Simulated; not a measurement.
The calculation used an electronic-structure code, DFT PBE, scalar-relativistic, plane waves, PAW. Settings: cutoff 420 eV, Γ-centred meshes spaced at most about 0.3 Å⁻¹, and about 0.25 Å⁻¹ or finer for metals (2π included), Gaussian smearing. No spin polarisation.

These are static total energies at zero pressure.

Compare these two cells of BeTe₅, each relaxed at this level.

A.

```cif
data_structure
_symmetry_space_group_name_H-M 'P-3m1'
_symmetry_Int_Tables_number 164
_cell_length_a 6.3642
_cell_length_b 6.3642
_cell_length_c 6.8274
_cell_angle_alpha 90.000
_cell_angle_beta 90.000
_cell_angle_gamma 120.000
_cell_volume 239.48
loop_
_atom_site_label
_atom_site_type_symbol
_atom_site_symmetry_multiplicity
_atom_site_Wyckoff_symbol
_atom_site_fract_x
_atom_site_fract_y
_atom_site_fract_z
_atom_site_occupancy
Be1 Be 1 b 0.00000 0.00000 0.50000 1
Te1 Te 3 f 0.50000 0.00000 0.50000 1
Te2 Te 2 d 0.33333 0.66667 0.14944 1
```

B.

```cif
data_structure
_symmetry_space_group_name_H-M 'F-43m'
_symmetry_Int_Tables_number 216
_cell_length_a 9.8787
_cell_length_b 9.8787
_cell_length_c 9.8787
_cell_angle_alpha 90.000
_cell_angle_beta 90.000
_cell_angle_gamma 90.000
_cell_volume 964.04
loop_
_atom_site_label
_atom_site_type_symbol
_atom_site_symmetry_multiplicity
_atom_site_Wyckoff_symbol
_atom_site_fract_x
_atom_site_fract_y
_atom_site_fract_z
_atom_site_occupancy
Be1 Be 4 a 0.00000 0.00000 0.00000 1
Te1 Te 4 d 0.25000 0.25000 0.75000 1
Te2 Te 16 e 0.36495 0.36495 0.13505 1
```

Problem. Which would you expect to be lower, and how large is the difference?

Solution. A is lower, by 74 meV/atom. A has space group P-3m1 (No. 164), 39.9 Å³/atom and no gap on its mesh; B has space group F-43m (No. 216), 40.2 Å³/atom and no gap. Counting Te atoms around Be (those within 1.25 times the shortest such distance or 1.15 times the sum of covalent radii, 1.27 where that leaves under three; the shortest distance is added where it exceeds 1.18 times the sum of covalent radii), A has Be 6 from 3.2 Å and B has Be 4. A holds Te–Te nets (shortest 3.02 Å); in B the shortest Te–Te distance is 3.21 Å, near bonding range too. Even the lower one lies +0.61 eV/atom against the reference forms of the elements (uncorrected), so neither is stable at this level. In A, around Be lie 6 Te at 3.18 Å; Te on a site of symmetry 2/m has 6 Te at 3.02–3.18 Å and 2 Be at 3.18 Å; Te on a site of symmetry 3m is surrounded by 3 Te at 3.02 Å. In B, around Be lie 4 Te at 2.31 Å and 4 Te at 4.28 Å; Te on a site of symmetry -43m is surrounded by 12 Te at 4.13 Å and 4 Be at 4.28 Å (long against the sum of covalent radii); Te on a site of symmetry 3m is surrounded by 1 Be at 2.31 Å, 3 Te at 3.21 Å, 3 Te at 3.77 Å and 3 Te at 4.13 Å. Both come from invented guesses. The lowest form computed isn't among them: it has space group P-62m (No. 189), 28.2 Å³/atom and lies 0.35 eV/atom below the best shown.

Weakly bound directions are ill-defined at this level, which has no dispersion term (P-3m1), and this can change margins and order among such cells. Spin–orbit coupling, which can matter for Te, is left out. Cells relaxed within their symmetry can be saddle points. Some structure types and database cells were kept out of the candidates from the start, so a known form may be missing.
